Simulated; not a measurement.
O started in the widest void in corundum Al2O3, 121 atoms, charge +1

All numbers come from an electronic-structure code (PAW, plane waves, no spin–orbit coupling) at the single k point (¼, ¼, ¼) without its symmetry partners. The atoms were relaxed with PBEsol in a fixed cell; other functionals are single points on those atoms unless said otherwise. The valence top and gap of the host come from its small cell on a dense mesh, with the band extrema sought between the mesh points, lined up by the mean potential, PBEsol gap 6.03 eV, HSE06 gap 7.99 eV, r²SCAN gap 7.03 eV. The charge correction uses an assumed dielectric constant of 10.

Cell: a = 9.548 Å, b = 9.548 Å, c = 13.014 Å, α = 90.00°, β = 90.00°, γ = 120.00°.

Nearest atoms after relaxation, from the placed atom (for vacancies from the middle of the vacant sites): Al at 1.97 Å, Al at 1.97 Å, O at 2.07 Å, O at 2.07 Å, O at 2.12 Å, O at 2.12 Å, O at 2.12 Å, O at 2.12 Å.

Chemical potentials μ are those of reference phases of the elements at zero temperature by the same functional (the usual solids, diamond for C, grey Sn, and the molecules H2, N2, O2, F2, Cl2, Br2 and S8).

| functional | E(defect) − E(host) − Σ nμ + q·E_VBM (eV) | monopole (eV) | alignment (eV) | formation energy at E_F = VBM (eV) | moment (μB) | wall time, shared host |
| --- | --- | --- | --- | --- | --- | --- |
| PBEsol | 4.50 | 0.19 | 0.04 | 4.73 | 1.0 | 7.3 s on NVIDIA GB200 (relaxation) |
| HSE06 | 4.74 | 0.19 | 0.05 | 4.98 | 1.0 (absolute 2.7) | 45 s on NVIDIA GB200 |
| r²SCAN | 4.75 | 0.19 | 0.05 | 4.99 | 1.0 (absolute 2.6) | 7 s on NVIDIA GB200 |

HSE06 one-electron levels near the gap (the ten most localised at most), from the host's valence top, not corrected for the charge's images:

```tsv
level (eV)	spin	filling	atoms sharing it	element of the atom with most weight
-0.30	down	1.00	55.8	spread
-0.28	down	1.00	55.2	spread
-0.27	down	1.00	54.8	spread
-0.18	up	1.00	28.1	O
-0.11	up	1.00	49.1	spread
-0.08	down	1.00	52.4	spread
0.16	down	1.00	7.1	O
2.54	up	0.00	3.6	O
2.62	down	0.00	4.0	O
3.26	down	0.00	3.0	O
```

r²SCAN one-electron levels near the gap (the ten most localised at most), from the host's valence top, not corrected for the charge's images:

| level (eV) | spin | filling | atoms sharing it | element of the atom with most weight |
| --- | --- | --- | --- | --- |
| -0.29 | up | 1.00 | 55.4 | spread |
| -0.27 | up | 1.00 | 51.0 | spread |
| -0.24 | down | 1.00 | 44.2 | spread |
| -0.23 | up | 1.00 | 52.2 | spread |
| 0.07 | up | 1.00 | 11.8 | O |
| 0.14 | up | 1.00 | 7.8 | O |
| 0.41 | down | 1.00 | 5.7 | O |
| 1.55 | up | 0.00 | 3.7 | O |
| 1.61 | down | 0.00 | 4.3 | O |
| 2.16 | down | 0.00 | 3.2 | O |

PBEsol tends to spread a hole over several anions where a hybrid would trap it on one, and single points on PBEsol atoms lack that distortion.

All elements are taken at their own reference at once; growth conditions shift these energies, within the limits that competing phases set.

One k point and a cell of this size can leave errors of several tenths of an eV in such numbers.

The added oxygen has Al neighbours at ordinary Al–O bonding distance, but its nearest oxygens, at 2.07 Å, are much too far away for a peroxide bond. This is at odds with the usual picture of electron-poor interstitial oxygen in corundum, which pairs with a lattice anion. The relaxation probably stayed in the basin of the open void, so the formation energies describe this configuration rather than the most stable interstitial.

Without a short O–O bond, there is no strongly split σ/σ* pair to push the empty antibonding state upwards. Instead, three empty oxygen-derived levels lie in the lower half of the gap, as expected for an incomplete 2p shell. HSE06 places them higher than r²SCAN, probably because exact exchange separates filled and empty states more strongly, yet the two formation energies nearly coincide.

The absolute moment far exceeds the net 1.0 μB, which reveals regions of opposing spin and suggests antiparallel coupling between open-shell oxygen orbitals. Whether a higher-spin arrangement lies lower remains open.
